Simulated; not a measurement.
**RbAcSe2 (NaFeO2-type structure)**

Computed with an electronic-structure code (plane waves, PAW, 600 eV cutoff): PBEsol, scalar-relativistic, no spin polarisation, 6×6×6 k-mesh, Gaussian smearing of 0.05 eV. The datasets are the program's generated set soft_2.

```yaml
crystal:
  lattice:
    - [2.27260, 1.31208, 7.87997]
    - [-2.27260, 1.31208, 7.87997]
    - [0.00000, -2.62417, 7.87997]
  atoms:
    - { symbol: Rb, position: [0.50000, 0.50000, 0.50000] }
    - { symbol: Ac, position: [0.00000, 0.00000, 0.00000] }
    - { symbol: Se, position: [0.26355, 0.26355, 0.26355] }
    - { symbol: Se, position: [0.73645, 0.73645, 0.73645] }
```

This is a trial structure made by placing the elements on a prototype's sites, so it needn't be the stable form.

The cell has space group R-3m (read at 0.01 Å). In it the stress is 0.05, 0.05, 0.01, 0.00, 0.00, 0.00 GPa and the largest force component 0.001 eV/Å. Each change below starts from this cell, without further relaxation. Stress is in GPa, positive in compression, in the order xx, yy, zz, yz, xz, xy; energies are counted from the cell above.

Task: What happens when atom 4 (Se) is moved by 0.02 Å along y?

Result: The energy changes by 0.6 meV per cell, and the force on it along the shift is -0.063 eV/Å (−F/u = 3.17 eV/Å²). Stress: -0.01, 0.11, 0.01, -0.11, 0.00, 0.00.
| atom | Fx (eV/Å) | Fy | Fz |
| --- | --- | --- | --- |
| Rb1 | 0.000 | 0.009 | 0.000 |
| Ac2 | 0.000 | 0.039 | -0.001 |
| Se3 | 0.000 | 0.016 | 0.001 |
| Se4 | 0.000 | -0.063 | 0.000 |

Task: What stress follows from an engineering strain of 2 % in zz, atoms carried along?

Result: -0.48, -0.48, -1.05, 0.00, 0.00, 0.00 GPa; the energy changes by 9.2 meV per cell. The gap on the mesh goes from 2.37 eV to 2.36 eV.
```
atom  Fx (eV/Å)     Fy      Fz
 Rb1      0.000  0.000   0.000
 Ac2      0.000  0.000   0.000
 Se3      0.000  0.000   0.092
 Se4      0.000  0.000  -0.092
```
The change of the stress over the strain gives a clamped-atom stiffness of about 53 GPa for this component, a secant value that lies under the elastic constant in tension and over it in compression, by several per cent for each per cent of strain.
In a harmonic crystal the energy would rise by V(½Cε² − σ₀ε), with σ₀ the stress of the unstrained cell, = 9.2 meV, which matches.

Semilocal functionals underestimate band gaps, commonly by a third or more. These numbers lack spin–orbit coupling.

Time and hardware: 3 timed runs behind this (PBEsol single point; inputs of 4 atoms) took 6.8 to 47 s of wall time each, on 4 threads of Arm Neoverse N1 (where recorded). Launch command of the longest: `dft run input.yaml --threads 4 --pin off --max-ram 4096MiB --backend cpu --events-out ev --progress --plain --runs-dir out`. Some hosts were shared, so the times are rough. The program was a development build.
